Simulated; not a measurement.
Relaxed sheet of SiSnCl$_{2}$ (a trial structure of the chair type), cell area A = 16.379 Å²:

```yaml
crystal:
  lattice:
    - [4.34885, 0.00000, 0.00000]
    - [-2.17442, 3.76621, 0.00000]
    - [0.00000, 0.00000, 34.54667]
  periodic: [true, true, false]
  atoms:
    - { symbol: Si, position: [0.33333, 0.66667, 0.47383] }
    - { symbol: Sn, position: [0.66667, 0.33333, 0.45214] }
    - { symbol: Cl, position: [0.33333, 0.66667, 0.53437] }
    - { symbol: Cl, position: [0.66667, 0.33333, 0.38412] }
```

Theory: DFT PBE+D3(BJ), scalar-relativistic, plane waves, PAW. Settings: cutoff 420 eV, Γ-centred mesh 9×9×1 on the computed 4-atom cell, Gaussian smearing of 0.02 eV; no spin polarisation. The sheet is isolated along c (Coulomb cut-off).

Under strain along x with y held, atoms relaxed, stress positive in compression; ΔE is the free energy at this smearing, of which the stress is the derivative:

```csv
strain (%),σxx (N/m),σyy (N/m),ΔE (meV/cell),thickness (Å)
-2,0.793,0.222,8.00,5.204
+2,-0.676,-0.171,6.94,5.177
```

(1) Which in-plane elastic constants follow from the stresses?

(2) Do the energies agree?

(3) The unstrained thickness between the outer atoms is 5.190 Å. How does it respond?

## Answers

(1) Central differences over Δε = 0.04 give C11 = 36.7 N/m from the stress along the strain and C12 = 9.8 N/m from the stress across it. The sheet is hexagonal, so C22 = C11: Poisson's ratio is C12/C11 = 0.27, Young's modulus (C11² − C12²)/C11 = 34 N/m and the shear modulus (C11 − C12)/2 = 13.4 N/m.

(2) The second difference [ΔE(−ε) + ΔE(+ε)]/(A·ε²) = (8.00 + 6.94) meV/(16.379 Å² × 0.0004) × 16.02 N/m per eV/Å² = 36.5 N/m should equal C11 = 36.7 N/m; they differ by 0.5 %, so the two routes agree. The stress in compression and in tension differ in size because of the third-order constants.

(3) d ln t/dε = (5.177 − 5.204)/(5.190 × 0.04) = -0.13: the sheet thins as it is stretched, as its bonds turn towards the plane.

Wall time of the runs with 4 atoms in the input, where recorded: PBE+D3(BJ) cell relaxation, 46 s; PBE+D3(BJ) relaxation (3 runs), 81 s to 2.3 min each. They ran on one thread (processor not recorded). The times give a sense of scale, and aren't a controlled comparison. The program was a development build.
